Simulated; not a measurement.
# CdO: how the settings move a single-point run

How sensitive is a single-point run of CdO to its settings? A reference run comes first, then six runs with altered input. The cell is built on a prototype (zincblende) and needn't be the phase found in nature.

Computed with an electronic-structure code (reference: DFT, PBE, plane waves, PAW, unless a step's input says otherwise).

## (1) Starting point

It takes space group F-43m (No. 216, cubic). The conventional cell has a = 5.071 Å, b = 5.071 Å, c = 5.071 Å, α = 90.00°, β = 90.00°, γ = 90.00°. Cd (site symmetry -43m) is surrounded by 4 O at 2.20 Å. O (site symmetry -43m) is surrounded by 4 Cd at 2.20 Å.

As a file:

```
CELL_PARAMETERS angstrom
0.00000 2.53572 2.53572
2.53572 0.00000 2.53572
2.53572 2.53572 0.00000
ATOMIC_POSITIONS crystal
Cd 0.00000 0.00000 0.00000
O 0.25000 0.25000 0.25000
```

## (2) The reference run

input.yaml

```yaml
crystal:
  lattice:
    - [0.0, 2.535717771, 2.535717771]
    - [2.535717771, 0.0, 2.535717771]
    - [2.535717771, 2.535717771, 0.0]
  atoms:
    - { symbol: Cd, position: [0.0, 0.0, 0.0] }
    - { symbol: O, position: [0.25, 0.25, 0.25] }
kpoints:
  mp_grid: { grid: [6, 6, 6] }
hamiltonian:
  xc: pbe
scf:
  occupations: { method: fermi_dirac, width: 0.02 }
  n_extra_bands: 4
output:
  forces: true
  stress: true
  eigenvalues: true
  write_density: true
  write_potential: true
  elf: true
  volumetric_format: npy
```

Started as:

```
$ dft run input.yaml --threads 4 --pin off --max-ram 3686MiB --backend cpu --events-out ev --progress --plain --runs-dir out
```

The main lines of its log:

```text
[...]
Basis set: ecut = 420 eV, 609 PW (Γ), exchange–correlation on 48×48×48 points (8 copies of the dense FFT grid, shifted against one another)
[...]
k-points: 16 of 216 (time reversal used)
[...]
SCF iter   1: F=—  HF=-8821.396242 eV  |F-HF|=—  |Δ(HF+E_count)|=         —  Δρ=8.46e-4  dr2=9.27e-5  ethr=1.77e-3  ⟨swp⟩=5.1  Hψ=1277  notcnv=0
preconditioner: auto → none  [insulator: Δε(μ)=1.288 eV  Ē_g=14.531 eV  σ=0.020 eV  W_gap=0.67  n_scr=14 (ndim 8)  ℏωp=27.6 eV  f_vac=0.133  D(μ)=0.31/eV (n_scr^D=0)  ε∞_Penn≈4.6]
SCF iter   2: F=—  HF=-8821.397168 eV  |F-HF|=—  |Δ(HF+E_count)|=   9.26e-4  Δρ=5.96e-4  dr2=8.81e-5  ethr=3.57e-7  ⟨swp⟩=3.0  Hψ=688  notcnv=0
[...]
SCF iter   6: F=—  HF=-8821.397223 eV  |F-HF|=—  |Δ(HF+E_count)|=   1.14e-7  Δρ=2.87e-5  dr2=1.91e-7  ethr=4.15e-9  ⟨swp⟩=1.5  Hψ=286  notcnv=0
SCF iter   7: F=-8821.397222 eV  HF=-8821.397222 eV  |F-HF|=1.03e-8  |Δ(HF+E_count)|=   2.22e-8  Δρ=7.32e-6  dr2=1.31e-8  ethr=3.85e-10  ⟨swp⟩=7.9  Hψ=1546  notcnv=0
[...]
SCF converged after 7 iterations
Free energy (F): -8821.397222 eV
[...]
E sigma→0 (E₀):  -8821.397043 eV
[...]
Fermi energy:    8.893107 eV
[...]
  P = ⅓ Tr σ = 3.7268 GPa (37.268 kbar)
[...]
```

Run time: 0.39 s. Hardware: 4 threads of Arm Neoverse V2, shared host; peak memory 0.29 GiB.

## (3) Variant: dispersion d4

Changes to input.yaml since step 2:

```diff
@@ -12,2 +12,3 @@
   xc: pbe
+  dispersion: d4
 scf:
@@ -19,5 +20 @@
   eigenvalues: true
-  write_density: true
-  write_potential: true
-  elf: true
-  volumetric_format: npy
```

Started as:

```
$ dft run input.yaml --threads 4 --pin off --max-ram 3686MiB --backend cpu --events-out ev --progress --plain --runs-dir out
```

What it wrote, cut to the lines that bear on the results:

```text
Warning: RAYON_NUM_THREADS=4 ignored (pool sized by the plan → 4); use --threads N
scf.n_extra_bands = 4 over 13 filled bands (N_el = 26.0): the run solves 17 bands
[...]
Pseudopotentials: kind: paw
Pseudopotential: Cd, paw, valence charge 20, recommended cutoff 420 eV (normal), Cd.paw
Pseudopotential: O, paw, valence charge 6, recommended cutoff 420 eV (normal), O.paw
Functional definition: PBE
[...]
Crystal: 2 atoms, lattice volume = 32.609 Å³
Basis set: ecut = 420 eV, 609 PW (Γ), exchange–correlation on 48×48×48 points (8 copies of the dense FFT grid, shifted against one another)
Bands: 17, of which v1, the nominal top of the filled ones, is band 13 counted from 1 (12 counted from 0)
Symmetry: 24 space group operations
Space group: F-43m (ITA 216), of the structure as read, at distance tolerance 3.2e-5 Å
k-points: 16 of 216 (time reversal used)
[...]
SCF iter   1: F=—  HF=-8821.903597 eV  |F-HF|=—  |Δ(HF+E_count)|=         —  Δρ=8.46e-4  dr2=9.27e-5  ethr=1.77e-3  ⟨swp⟩=5.1  Hψ=1277  notcnv=0
[...]
SCF iter   7: F=-8821.904577 eV  HF=-8821.904577 eV  |F-HF|=1.03e-8  |Δ(HF+E_count)|=   2.23e-8  Δρ=7.32e-6  dr2=1.31e-8  ethr=3.85e-10  ⟨swp⟩=4.8  Hψ=969  notcnv=0
[...]
SCF converged after 7 iterations
Free energy (F): -8821.904577 eV
[...]
E sigma→0 (E₀):  -8821.904398 eV
Entropy (-TS):   -0.000358 eV (-0.179 meV/atom)
Fermi energy:    8.893107 eV
[...]
--- Forces (eV/Å), atoms counted from 1 ---
  atom   1  Cd     0.00000000    -0.00000000    -0.00000000
  atom   2  O      0.00000000    -0.00000000     0.00000000
[...]
--- Stress (GPa, compression-positive) ---
        1.149175       0.000000      -0.000000
        0.000000       1.149175       0.000000
       -0.000000       0.000000       1.149175
  P = ⅓ Tr σ = 1.1492 GPa (11.492 kbar)
--- Band table (eV; the first three rows and the last of 16) ---
  k-point 0: bands = ["-91.2819", "-52.3738", "-52.3738", "-52.3738", "-8.0052", "1.8283", "1.8283", "1.8283", "2.7412", "2.7412", "8.5990", "8.8792", "8.8792", "8.8792", "21.1640", "21.1640", "21.1640"]
[...]
```

Wall time 0.34 s (4 threads of Arm Neoverse V2, shared host); peak memory 0.28 GiB.

The energy moves by -253.7 meV/atom, nearly all of it the dispersion term itself (-253.7 meV/atom); that offset belongs to the model and is no gain or loss of stability; the pressure goes from 3.7 to 1.1 GPa.

## (4) Changing settings: xc lda

Changes to input.yaml since step 2:

```diff
@@ -11,3 +11,3 @@
 hamiltonian:
-  xc: pbe
+  xc: lda
 scf:
@@ -19,5 +19 @@
   eigenvalues: true
-  write_density: true
-  write_potential: true
-  elf: true
-  volumetric_format: npy
```

Started as:

```
$ dft run input.yaml --threads 4 --pin off --max-ram 3686MiB --backend cpu --events-out ev --progress --plain --runs-dir out
```

What it wrote, cut to the lines that bear on the results:

```text
Warning: RAYON_NUM_THREADS=4 ignored (pool sized by the plan → 4); use --threads N
scf.n_extra_bands = 4 over 13 filled bands (N_el = 26.0): the run solves 17 bands
[...]
Pseudopotentials: kind: paw
Pseudopotential: Cd, paw, valence charge 20, recommended cutoff 420 eV (normal), Cd.paw
Pseudopotential: O, paw, valence charge 6, recommended cutoff 420 eV (normal), O.paw
Functional definition: SPW92
[...]
Crystal: 2 atoms, lattice volume = 32.609 Å³
Basis set: ecut = 420 eV, 609 PW (Γ)
Bands: 17, of which v1, the nominal top of the filled ones, is band 13 counted from 1 (12 counted from 0)
Symmetry: 24 space group operations
Space group: F-43m (ITA 216), of the structure as read, at distance tolerance 3.2e-5 Å
k-points: 16 of 216 (time reversal used)
[...]
SCF iter   1: F=—  HF=-8672.569867 eV  |F-HF|=—  |Δ(HF+E_count)|=         —  Δρ=1.88e-2  dr2=1.09e-1  ethr=1.77e-3  ⟨swp⟩=5.1  Hψ=1266  notcnv=0
[...]
SCF iter   6: F=-8672.542137 eV  HF=-8672.542137 eV  |F-HF|=2.53e-9  |Δ(HF+E_count)|=   7.37e-8  Δρ=4.78e-6  dr2=6.24e-9  ethr=3.85e-10  ⟨swp⟩=4.9  Hψ=1083  notcnv=0
[...]
SCF converged after 6 iterations
Free energy (F): -8672.542137 eV
[...]
E sigma→0 (E₀):  -8672.541958 eV
Entropy (-TS):   -0.000358 eV (-0.179 meV/atom)
Fermi energy:    8.458913 eV
[...]
--- Forces (eV/Å), atoms counted from 1 ---
  atom   1  Cd     0.00000000    -0.00000000     0.00000000
  atom   2  O      0.00000000    -0.00000000     0.00000000
[...]
--- Stress (GPa, compression-positive) ---
       -5.232839       0.000000      -0.000000
        0.000000      -5.232839       0.000000
       -0.000000       0.000000      -5.232839
  P = ⅓ Tr σ = -5.2328 GPa (-52.328 kbar)
--- Band table (eV; the first three rows and the last of 16) ---
  k-point 0: bands = ["-91.4474", "-52.6137", "-52.6137", "-52.6137", "-8.1837", "1.4243", "1.4243", "1.4243", "2.3732", "2.3732", "8.0372", "8.4450", "8.4450", "8.4450", "20.4947", "20.4947", "20.4947"]
[...]
```

Wall time 0.33 s (4 threads of Arm Neoverse V2, shared host); peak memory 0.27 GiB.

After a change of functional the difference of the totals has no physical meaning; the pressure goes from 3.7 to -5.2 GPa. At this fixed cell a lower pressure means that this functional prefers a smaller volume than the reference.

## (5) A further run, with the input changed

Changes to input.yaml since step 2:

```diff
@@ -15,2 +15,4 @@
   n_extra_bands: 4
+  mixing: { beta: 1.0 }
+  max_iter: 53
 output:
@@ -19,5 +21 @@
   eigenvalues: true
-  write_density: true
-  write_potential: true
-  elf: true
-  volumetric_format: npy
```

Started as:

```
$ dft run input.yaml --threads 4 --pin off --max-ram 3686MiB --backend cpu --events-out ev --progress --plain --runs-dir out
```

What it wrote, cut to the lines that bear on the results:

```text
Warning: RAYON_NUM_THREADS=4 ignored (pool sized by the plan → 4); use --threads N
scf.n_extra_bands = 4 over 13 filled bands (N_el = 26.0): the run solves 17 bands
[...]
Pseudopotentials: kind: paw
Pseudopotential: Cd, paw, valence charge 20, recommended cutoff 420 eV (normal), Cd.paw
Pseudopotential: O, paw, valence charge 6, recommended cutoff 420 eV (normal), O.paw
Functional definition: PBE
[...]
Crystal: 2 atoms, lattice volume = 32.609 Å³
Basis set: ecut = 420 eV, 609 PW (Γ), exchange–correlation on 48×48×48 points (8 copies of the dense FFT grid, shifted against one another)
Bands: 17, of which v1, the nominal top of the filled ones, is band 13 counted from 1 (12 counted from 0)
Symmetry: 24 space group operations
Space group: F-43m (ITA 216), of the structure as read, at distance tolerance 3.2e-5 Å
k-points: 16 of 216 (time reversal used)
[...]
SCF iter   1: F=—  HF=-8821.396242 eV  |F-HF|=—  |Δ(HF+E_count)|=         —  Δρ=8.46e-4  dr2=9.27e-5  ethr=1.77e-3  ⟨swp⟩=5.1  Hψ=1277  notcnv=0
[...]
SCF iter   6: F=-8821.397222 eV  HF=-8821.397222 eV  |F-HF|=1.66e-9  |Δ(HF+E_count)|=   9.53e-8  Δρ=3.29e-6  dr2=2.55e-9  ethr=3.85e-10  ⟨swp⟩=2.4  Hψ=961  notcnv=0
[...]
SCF converged after 6 iterations
Free energy (F): -8821.397222 eV
[...]
E sigma→0 (E₀):  -8821.397043 eV
Entropy (-TS):   -0.000358 eV (-0.179 meV/atom)
Fermi energy:    8.893013 eV
[...]
--- Forces (eV/Å), atoms counted from 1 ---
  atom   1  Cd     0.00000000    -0.00000000    -0.00000000
  atom   2  O      0.00000000    -0.00000000     0.00000000
[...]
--- Stress (GPa, compression-positive) ---
        3.726272       0.000000      -0.000000
        0.000000       3.726272       0.000000
       -0.000000       0.000000       3.726272
  P = ⅓ Tr σ = 3.7263 GPa (37.263 kbar)
--- Band table (eV; the first three rows and the last of 16) ---
  k-point 0: bands = ["-91.2818", "-52.3737", "-52.3737", "-52.3737", "-8.0053", "1.8283", "1.8283", "1.8283", "2.7413", "2.7413", "8.5990", "8.8791", "8.8791", "8.8791", "21.1640", "21.1640", "21.1640"]
[...]
```

Wall time 0.3 s (4 threads of Arm Neoverse V2, shared host); peak memory 0.28 GiB.

## (6) Checking the result

The run converged and reported no error. That alone doesn't make the input a sound one.

The suspect setting: scf.mixing.beta is 1.0. What could go wrong: mixing too aggressive. Here it converged all the same; such a setting changes the road, not the converged state.

The way back: delete scf.mixing.beta (the default then holds).

The changed mixing doesn't alter the result here (within 0.5 meV/atom).

## (7) Variant: mixing.beta 0.05

Changes to input.yaml since step 2:

```diff
@@ -15,2 +15,4 @@
   n_extra_bands: 4
+  mixing: { beta: 0.05 }
+  max_iter: 52
 output:
@@ -19,5 +21 @@
   eigenvalues: true
-  write_density: true
-  write_potential: true
-  elf: true
-  volumetric_format: npy
```

Started as:

```
$ dft run input.yaml --threads 4 --pin off --max-ram 3686MiB --backend cpu --events-out ev --progress --plain --runs-dir out
```

What it wrote, cut to the lines that bear on the results:

```text
Warning: RAYON_NUM_THREADS=4 ignored (pool sized by the plan → 4); use --threads N
scf.n_extra_bands = 4 over 13 filled bands (N_el = 26.0): the run solves 17 bands
[...]
Pseudopotentials: kind: paw
Pseudopotential: Cd, paw, valence charge 20, recommended cutoff 420 eV (normal), Cd.paw
Pseudopotential: O, paw, valence charge 6, recommended cutoff 420 eV (normal), O.paw
Functional definition: PBE
[...]
Crystal: 2 atoms, lattice volume = 32.609 Å³
Basis set: ecut = 420 eV, 609 PW (Γ), exchange–correlation on 48×48×48 points (8 copies of the dense FFT grid, shifted against one another)
Bands: 17, of which v1, the nominal top of the filled ones, is band 13 counted from 1 (12 counted from 0)
Symmetry: 24 space group operations
Space group: F-43m (ITA 216), of the structure as read, at distance tolerance 3.2e-5 Å
k-points: 16 of 216 (time reversal used)
[...]
SCF iter   1: F=—  HF=-8821.396242 eV  |F-HF|=—  |Δ(HF+E_count)|=         —  Δρ=8.46e-4  dr2=9.27e-5  ethr=1.77e-3  ⟨swp⟩=5.1  Hψ=1277  notcnv=0
[...]
SCF iter   9: F=-8821.397222 eV  HF=-8821.397222 eV  |F-HF|=3.50e-8  |Δ(HF+E_count)|=   2.21e-8  Δρ=1.37e-5  dr2=4.47e-8  ethr=3.85e-10  ⟨swp⟩=3.8  Hψ=703  notcnv=0
[...]
SCF converged after 9 iterations
Free energy (F): -8821.397222 eV
[...]
E sigma→0 (E₀):  -8821.397043 eV
Entropy (-TS):   -0.000358 eV (-0.179 meV/atom)
Fermi energy:    8.892920 eV
[...]
--- Forces (eV/Å), atoms counted from 1 ---
  atom   1  Cd     0.00000000    -0.00000000    -0.00000000
  atom   2  O      0.00000000    -0.00000000     0.00000000
[...]
--- Stress (GPa, compression-positive) ---
        3.725966       0.000000      -0.000000
        0.000000       3.725966       0.000000
       -0.000000       0.000000       3.725966
  P = ⅓ Tr σ = 3.7260 GPa (37.260 kbar)
--- Band table (eV; the first three rows and the last of 16) ---
  k-point 0: bands = ["-91.2817", "-52.3736", "-52.3736", "-52.3736", "-8.0055", "1.8284", "1.8284", "1.8284", "2.7414", "2.7414", "8.5990", "8.8790", "8.8790", "8.8790", "21.1641", "21.1641", "21.1641"]
[...]
```

Wall time 0.33 s (4 threads of Arm Neoverse V2, shared host); peak memory 0.27 GiB.

The changed mixing doesn't alter the result here (within 0.5 meV/atom).

## (8) Variant: mp_grid.grid [8, 8, 1]

Changes to input.yaml since step 2:

```diff
@@ -9,3 +9,3 @@
 kpoints:
-  mp_grid: { grid: [6, 6, 6] }
+  mp_grid: { grid: [8, 8, 1] }
 hamiltonian:
@@ -19,5 +19 @@
   eigenvalues: true
-  write_density: true
-  write_potential: true
-  elf: true
-  volumetric_format: npy
```

Started as:

```
$ dft run input.yaml --threads 4 --pin off --max-ram 3686MiB --backend cpu --events-out ev --progress --plain --runs-dir out
```

What it wrote, cut to the lines that bear on the results:

```text
Warning: crystal.symmetry: narrowed to the stabiliser of the k-point mesh — unitary ops 24 → 4; excluded 20 operations that carry a point of the 8×8×1 mesh (shift [0, 0, 0]) off the mesh (the run samples exactly the mesh kpoints.mp_grid names, as under crystal.symmetry.detect: false, and [...]
Warning: RAYON_NUM_THREADS=4 ignored (pool sized by the plan → 4); use --threads N
scf.n_extra_bands = 4 over 13 filled bands (N_el = 26.0): the run solves 17 bands
[...]
Pseudopotentials: kind: paw
Pseudopotential: Cd, paw, valence charge 20, recommended cutoff 420 eV (normal), Cd.paw
Pseudopotential: O, paw, valence charge 6, recommended cutoff 420 eV (normal), O.paw
Functional definition: PBE
[...]
Crystal: 2 atoms, lattice volume = 32.609 Å³
Basis set: ecut = 420 eV, 609 PW (Γ), exchange–correlation on 48×48×48 points (8 copies of the dense FFT grid, shifted against one another)
Bands: 17, of which v1, the nominal top of the filled ones, is band 13 counted from 1 (12 counted from 0)
Symmetry: 4 space group operations
k-points: 21 of 64 (time reversal used)
[...]
SCF iter   1: F=—  HF=-8820.397223 eV  |F-HF|=—  |Δ(HF+E_count)|=         —  Δρ=3.75e-2  dr2=1.49e-1  ethr=1.77e-3  ⟨swp⟩=5.1  Hψ=1675  notcnv=0
[...]
SCF iter   7: F=-8820.364502 eV  HF=-8820.364502 eV  |F-HF|=2.23e-7  |Δ(HF+E_count)|=   5.60e-6  Δρ=2.43e-5  dr2=9.74e-8  ethr=3.85e-10  ⟨swp⟩=3.2  Hψ=1475  notcnv=0
[...]
SCF converged after 7 iterations
Free energy (F): -8820.364502 eV
[...]
E sigma→0 (E₀):  -8820.364139 eV
Entropy (-TS):   -0.000726 eV (-0.363 meV/atom)
Fermi energy:    9.176076 eV
[...]
--- Forces (eV/Å), atoms counted from 1 ---
  atom   1  Cd     0.00000000    -0.00000000    -1.81300887
  atom   2  O      0.00000000    -0.00000000     1.81292070
[...]
--- Stress (GPa, compression-positive) ---
        7.449890       2.802988      -0.000000
        2.802988       7.449890       0.000000
       -0.000000       0.000000      13.843067
  P = ⅓ Tr σ = 9.5809 GPa (95.809 kbar)
--- Band table (eV; the first three rows and the last of 21) ---
  k-point 0: bands = ["-91.3042", "-52.4105", "-52.3930", "-52.3892", "-7.7962", "1.8233", "1.8277", "1.8564", "2.7036", "2.7269", "8.6302", "9.0021", "9.0067", "9.2083", "21.1316", "21.1318", "21.2660"]
[...]
```

Wall time 0.37 s (4 threads of Arm Neoverse V2, shared host); peak memory 0.28 GiB.

Changing the k-point mesh moves the energy by +516.4 meV/atom, and the pressure goes from 3.7 to 9.6 GPa, the mesh shows a spacing of 0.10 eV at the Fermi level, which on a coarse mesh need not be a gap and the largest force goes from 0.00 to 1.81 eV/Å. Sampling errors of the energy have no fixed sign. A gap read on a mesh depends on which points the mesh holds, and a coarse mesh shifts the density too.

## (9) Changing settings: n_extra_bands 1

Changes to input.yaml since step 2:

```diff
@@ -14,3 +14,3 @@
   occupations: { method: fermi_dirac, width: 0.02 }
-  n_extra_bands: 4
+  n_extra_bands: 1
 output:
@@ -19,5 +19 @@
   eigenvalues: true
-  write_density: true
-  write_potential: true
-  elf: true
-  volumetric_format: npy
```

Started as:

```
$ dft run input.yaml --threads 4 --pin off --max-ram 3686MiB --backend cpu --events-out ev --progress --plain --runs-dir out
```

What it wrote, cut to the lines that bear on the results:

```text
Warning: RAYON_NUM_THREADS=4 ignored (pool sized by the plan → 4); use --threads N
scf.n_extra_bands = 1 over 13 filled bands (N_el = 26.0): the run solves 14 bands
[...]
Pseudopotentials: kind: paw
Pseudopotential: Cd, paw, valence charge 20, recommended cutoff 420 eV (normal), Cd.paw
Pseudopotential: O, paw, valence charge 6, recommended cutoff 420 eV (normal), O.paw
Functional definition: PBE
[...]
Crystal: 2 atoms, lattice volume = 32.609 Å³
Basis set: ecut = 420 eV, 609 PW (Γ), exchange–correlation on 48×48×48 points (8 copies of the dense FFT grid, shifted against one another)
Bands: 14, of which v1, the nominal top of the filled ones, is band 13 counted from 1 (12 counted from 0)
Symmetry: 24 space group operations
Space group: F-43m (ITA 216), of the structure as read, at distance tolerance 3.2e-5 Å
k-points: 16 of 216 (time reversal used)
[...]
SCF iter   1: F=—  HF=-8821.396130 eV  |F-HF|=—  |Δ(HF+E_count)|=         —  Δρ=8.98e-4  dr2=1.14e-4  ethr=1.77e-3  ⟨swp⟩=5.0  Hψ=1035  notcnv=0
[...]
SCF iter   6: F=-8821.397222 eV  HF=-8821.397222 eV  |F-HF|=5.86e-8  |Δ(HF+E_count)|=   1.14e-7  Δρ=1.92e-5  dr2=8.28e-8  ethr=3.85e-10  ⟨swp⟩=3.0  Hψ=892  notcnv=0
[...]
SCF converged after 6 iterations
Free energy (F): -8821.397222 eV
[...]
E sigma→0 (E₀):  -8821.397043 eV
Entropy (-TS):   -0.000358 eV (-0.179 meV/atom)
Fermi energy:    8.892894 eV
[...]
--- Forces (eV/Å), atoms counted from 1 ---
  atom   1  Cd     0.00000000    -0.00000000     0.00000000
  atom   2  O      0.00000000    -0.00000000     0.00000000
[...]
--- Stress (GPa, compression-positive) ---
        3.725647       0.000000      -0.000000
        0.000000       3.725647       0.000000
       -0.000000       0.000000       3.725647
  P = ⅓ Tr σ = 3.7256 GPa (37.256 kbar)
--- Band table (eV; the first three rows and the last of 16) ---
  k-point 0: bands = ["-91.2817", "-52.3736", "-52.3736", "-52.3736", "-8.0055", "1.8284", "1.8284", "1.8284", "2.7414", "2.7414", "8.5990", "8.8789", "8.8789", "8.8789"]
[...]
```

Wall time 0.34 s (4 threads of Arm Neoverse V2, shared host); peak memory 0.28 GiB.

Same state: the changed band count leaves the energy within 0.5 meV/atom.

## (10) Comparison

| run | ending | energy change | pressure (GPa) | gap (eV) | force (eV/Å) | cycles | time |
| --- | --- | --- | --- | --- | --- | --- | --- |
| reference | converged | 0 | 3.7 | 0.00 | 0.00 | 7 | 0.39 s |
| 1: dispersion d4 | converged | -253.7 meV/atom (offset of the dispersion model) | 1.1 | 0.00 | 0.00 | 7 | 0.34 s |
| 2: xc lda | converged | not comparable | -5.2 | 0.00 | 0.00 | 6 | 0.33 s |
| 3: mixing.beta 1.0 | converged | 0.0 meV/atom | 3.7 | 0.00 | 0.00 | 6 | 0.3 s |
| 4: mixing.beta 0.05 | converged | 0.0 meV/atom | 3.7 | 0.00 | 0.00 | 9 | 0.33 s |
| 5: mp_grid.grid [8, 8, 1] | converged | +516.4 meV/atom | 9.6 | 0.10 | 1.81 | 7 | 0.37 s |
| 6: n_extra_bands 1 | converged | 0.0 meV/atom | 3.7 | 0.00 | 0.00 | 6 | 0.34 s |

Times don't compare one to one where runs were asked for different outputs or read a saved state (see the inputs); cycles may leave out searches for a lower state.

Residual by cycle in the longest SCF loop of each run; runs are numbered as in the table. The quantity is the density residual dr2, in eV.

| cycle | reference | run 1 | run 2 | run 3 | run 4 | run 5 | run 6 |
| --- | --- | --- | --- | --- | --- | --- | --- |
| 1 | 9.3e-5 | 9.3e-5 | 0.109 | 9.3e-5 | 9.3e-5 | 0.149 | 1.1e-4 |
| 2 | 8.8e-5 | 8.8e-5 | 0.0651 | 3.6e-4 | 5.6e-5 | 0.0226 | 1.5e-4 |
| 3 | 1.7e-5 | 1.7e-5 | 9.3e-4 | 1.2e-4 | 4.1e-5 | 0.00481 | 1.0e-5 |
| 4 | 5.7e-6 | 5.7e-6 | 9.0e-5 | 1.2e-5 | 2.3e-5 | 8.8e-4 | 4.0e-6 |
| 5 | 1.1e-6 | 1.1e-6 | 4.3e-7 | 4.7e-7 | 8.4e-6 | 3.8e-5 | 7.2e-7 |
| 6 | 1.9e-7 | 1.9e-7 | 6.2e-9 | 2.6e-9 | 3.9e-7 | 2.5e-6 | 8.3e-8 |
| 7 | 1.3e-8 | 1.3e-8 | - | - | 2.9e-7 | 9.7e-8 | - |
| 8 | - | - | - | - | 1.6e-7 | - | - |
| 9 | - | - | - | - | 4.5e-8 | - | - |

What this shows: Of the converged runs whose energies compare with the reference's, «mp_grid.grid [8, 8, 1]» moves the energy most (+516.4 meV/atom). Semilocal functionals close small gaps, so the missing gap need not be the real solid's.
